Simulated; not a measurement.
Phonons of rocksalt-structured LuTe

The computed numbers are results of PBEsol, scalar-relativistic (no spin polarisation) in a plane-wave PAW code at 420 eV, Gaussian smearing of 0.15 eV; PAW files: the program's generated set soft_2.

```cif
data_structure
_symmetry_space_group_name_H-M 'P 1'
_symmetry_Int_Tables_number 1
_cell_length_a 4.2069
_cell_length_b 4.2069
_cell_length_c 4.2069
_cell_angle_alpha 60.000
_cell_angle_beta 60.000
_cell_angle_gamma 60.000
_cell_volume 52.65
loop_
_atom_site_label
_atom_site_type_symbol
_atom_site_fract_x
_atom_site_fract_y
_atom_site_fract_z
_atom_site_occupancy
Lu1 Lu 0.50000 0.50000 0.50000 1
Te1 Te 0.00000 0.00000 0.00000 1
```

The start was a prototype's sites filled with these elements; the Crystallography Open Database holds the compound in this structure.

Force constants come from finite displacements in a 2×2×2 supercell (the unit cell's 10×10×10 k-mesh, folded to it); the long-range dipole term is not included. Points in reciprocal vectors of this cell: Γ = (0.000, 0.000, 0.000), X = (0.500, 0.000, 0.500), U = (0.625, 0.250, 0.625), K = (0.375, 0.375, 0.750), L = (0.500, 0.500, 0.500), W = (0.500, 0.250, 0.750).

Question: Is the structure dynamically stable along this path, and where does the spectrum end?

Answer: No: a branch is imaginary, down to 36i cm⁻¹ between X and U. The highest frequency is 157 cm⁻¹, at X. Points that don't fit the supercell are interpolated.

Frequencies at the named points (cm⁻¹, imaginary ones negative):
```tsv
point	ω (cm⁻¹)
Γ	0 0 0 152 152 152
X	-36 8 8 154 154 157
U	-36 47 56 144 145 157
K	-36 47 56 144 145 157
L	48 86 86 128 128 139
W	-31 -31 91 125 156 156
```

The compound is known in this structure, so the unstable mode may be the calculation's: soft modes are sensitive to the volume, the k-mesh, the supercell and spin–orbit coupling, and real crystals can be held by temperature.

The crystal is a metal or nearly so; low and unstable modes depend on mesh and smearing.

Cost: 3.3 min on 4 threads of Arm Neoverse V1, on a shared host, peak memory 2.6 GiB.

Scalar-relativistic only: spin–orbit splittings of the heavy atoms' levels are missing.
